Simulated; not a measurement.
Theory: DFT PBE, scalar-relativistic, plane waves, PAW. Settings: cutoff 420 eV, Γ-centred meshes spaced at most about 0.3 Å⁻¹, and about 0.25 Å⁻¹ or finer for metals (2π included), Gaussian smearing. Spin is collinear in cells that carry moments; the others ran without spin or lost their moments.

All energies are static (0 K, no zero-point motion).

Task: Order these relaxed structures of TaNb3F2 by energy, lowest first, with the energy over the lowest of them.
1.
(no moments)
```cif
data_structure
_symmetry_space_group_name_H-M 'P-4m2'
_symmetry_Int_Tables_number 115
_cell_length_a 4.4057
_cell_length_b 4.4057
_cell_length_c 5.5754
_cell_angle_alpha 90.000
_cell_angle_beta 90.000
_cell_angle_gamma 90.000
_cell_volume 108.22
loop_
_atom_site_label
_atom_site_type_symbol
_atom_site_symmetry_multiplicity
_atom_site_Wyckoff_symbol
_atom_site_fract_x
_atom_site_fract_y
_atom_site_fract_z
_atom_site_occupancy
Ta1 Ta 1 a 0.00000 0.00000 0.00000 1
Nb1 Nb 2 g 0.00000 0.50000 0.25238 1
Nb2 Nb 1 d 0.00000 0.00000 0.50000 1
F1 F 1 c 0.50000 0.50000 0.50000 1
F2 F 1 b 0.50000 0.50000 0.00000 1
```

2.
(parallel moments up to 0.7 μB)
```cif
data_structure
_symmetry_space_group_name_H-M 'P6/mmm'
_symmetry_Int_Tables_number 191
_cell_length_a 4.7087
_cell_length_b 4.7087
_cell_length_c 8.6063
_cell_angle_alpha 90.000
_cell_angle_beta 90.000
_cell_angle_gamma 120.000
_cell_volume 165.26
loop_
_atom_site_label
_atom_site_type_symbol
_atom_site_symmetry_multiplicity
_atom_site_Wyckoff_symbol
_atom_site_fract_x
_atom_site_fract_y
_atom_site_fract_z
_atom_site_occupancy
Nb1 Nb 2 d 0.33333 0.66667 0.50000 1
Nb2 Nb 1 b 0.00000 0.00000 0.50000 1
Ta1 Ta 1 a 0.00000 0.00000 0.00000 1
F1 F 2 e 0.00000 0.00000 0.77859 1
```

3.
(no moments)
```cif
data_structure
_symmetry_space_group_name_H-M 'R-3m:H'
_symmetry_Int_Tables_number 166
_cell_length_a 5.8158
_cell_length_b 5.8158
_cell_length_c 12.8315
_cell_angle_alpha 90.000
_cell_angle_beta 90.000
_cell_angle_gamma 120.000
_cell_volume 375.86
loop_
_atom_site_label
_atom_site_type_symbol
_atom_site_symmetry_multiplicity
_atom_site_Wyckoff_symbol
_atom_site_fract_x
_atom_site_fract_y
_atom_site_fract_z
_atom_site_occupancy
Ta1 Ta 3 a 0.00000 0.00000 0.00000 1
Nb1 Nb 9 d 0.83333 0.16667 0.16667 1
F1 F 6 c 0.33333 0.66667 0.39234 1
```

4.
(no moments)
```cif
data_structure
_symmetry_space_group_name_H-M 'P4/mmm'
_symmetry_Int_Tables_number 123
_cell_length_a 3.1137
_cell_length_b 3.1137
_cell_length_c 9.8648
_cell_angle_alpha 90.000
_cell_angle_beta 90.000
_cell_angle_gamma 90.000
_cell_volume 95.64
loop_
_atom_site_label
_atom_site_type_symbol
_atom_site_symmetry_multiplicity
_atom_site_Wyckoff_symbol
_atom_site_fract_x
_atom_site_fract_y
_atom_site_fract_z
_atom_site_occupancy
Ta1 Ta 1 a 0.00000 0.00000 0.00000 1
Nb1 Nb 2 g 0.00000 0.00000 0.67258 1
Nb2 Nb 1 d 0.50000 0.50000 0.50000 1
F1 F 2 h 0.50000 0.50000 0.88209 1
```

Result: 4 (0 meV/atom), 3 (188 meV/atom), 1 (336 meV/atom), 2 (590 meV/atom). Forms: cell 4 P4/mmm; cell 3 R-3m; cell 1 P-4m2; cell 2 P6/mmm. Counting F atoms around Nb and Ta (those within 1.25 times the shortest such distance or 1.15 times the sum of covalent radii; the shortest distance is added where it is long for a bond; a slash parts the counts of unlike sites): cell 4 has Ta 8, Nb 2 from 3.8 Å/4 from 3.0 Å; cell 3 has Ta 8 from 3.4 Å, Nb 2; cell 1 has Ta 4 from 3.1 Å, Nb 4/4 from 3.1 Å; cell 2 has Ta 2, Nb 2/6 from 3.6 Å. All come from invented guesses.

These runs have no spin–orbit coupling, which can matter for Ta. A magnetic state wasn't ruled out in cells without spin, among them P4/mmm, R-3m, P-4m2. The magnetic state reached may not be the lowest. Cells relaxed within their symmetry can be saddle points. Some candidate types were left out of the draw beforehand, so a known form may be missing.
